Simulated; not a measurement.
# Zn₂Sb₃O₂, before and after

The guess for Zn₂Sb₃O₂ was proposed by analogy with related compounds (P-3m1, No. 164). Its size is a guess.

start:

Space group P-3m1 (No. 164). a = 3.500 Å, b = 3.500 Å, c = 12.350 Å, α = 90.00°, β = 90.00°, γ = 120.00°
```csv
atom,site,symmetry,x,y,z
Zn,2d,3m.,0.3333,0.6667,0.5900
Sb,2d,3m.,0.6667,0.3333,0.2000
Sb,1a,-3m.,0.0000,0.0000,0.0000
O,2d,3m.,0.6667,0.3333,0.5900
```

All numbers below come from an electronic-structure code, DFT PBE, scalar-relativistic, plane waves, PAW. Cutoff 420 eV, Gaussian smearing, Γ-centred meshes. Cell and atoms relax first on a coarse mesh, the cell is then made exact in the group found at 0.06 to 0.08 Å, and last on a converged mesh; the steps can't lower the symmetry of their start. No spin polarisation.

end:

Space group P-3m1 (No. 164). a = 3.346 Å, b = 3.346 Å, c = 14.658 Å, α = 90.00°, β = 90.00°, γ = 120.00°
| atom | site | symmetry | x | y | z |
| --- | --- | --- | --- | --- | --- |
| Zn | 2d | 3m. | 0.3333 | 0.6667 | 0.5799 |
| Sb | 2d | 3m. | 0.6667 | 0.3333 | 0.1864 |
| Sb | 1a | -3m. | 0.0000 | 0.0000 | 0.0000 |
| O | 2d | 3m. | 0.6667 | 0.3333 | 0.5810 |

The symmetry stays P-3m1 (No. 164). The volume per atom grows by 8.5 %, from 18.7 to 20.3 Å³. The shortest distance goes from 2.02 Å (Zn–O) to 1.93 Å (Zn–O). The ratio c/a of the conventional cell changes by a factor of 1.24.

```yaml
Volume_per_atom: 20.3 Å³
Density: 6.2 g/cm³
Formation_energy: −0.55 eV/atom
Gap_on_the_12×12×4_mesh_of_the_7-atom_cell: 0 eV (a metal)
```

The zero of energy is the elements' standard structures at the same level (O₂ as a molecule); no fitted shifts are applied.

The last run used Gaussian smearing of 0.10 eV. Weakly bound directions are ill-defined at this level, which has no dispersion term. Spin–orbit coupling, which can matter for Sb, is left out. An odd number of electrons in the primitive cell allows no gap without spin; a larger cell or a magnetic state could open one. A later test with randomly moved atoms led to a structure 107 meV/atom lower, so this end is a saddle point or a shallow minimum. Another cell of the same search, in P3m1, lies 107 meV/atom lower, so this cell isn't the stable form at this level.

Cost: 4 of the runs behind this (PBE cell relaxation; inputs of 7 atoms) took 32 s to 12 min of wall time each, on one thread of Arm Neoverse V2. Launch command: `dft run input.yaml --threads 1 --pin off --max-ram 2560MiB --backend cpu --events-out ev --progress --plain --runs-dir out`. The hosts were shared, so the times are rough. The program was a development build.
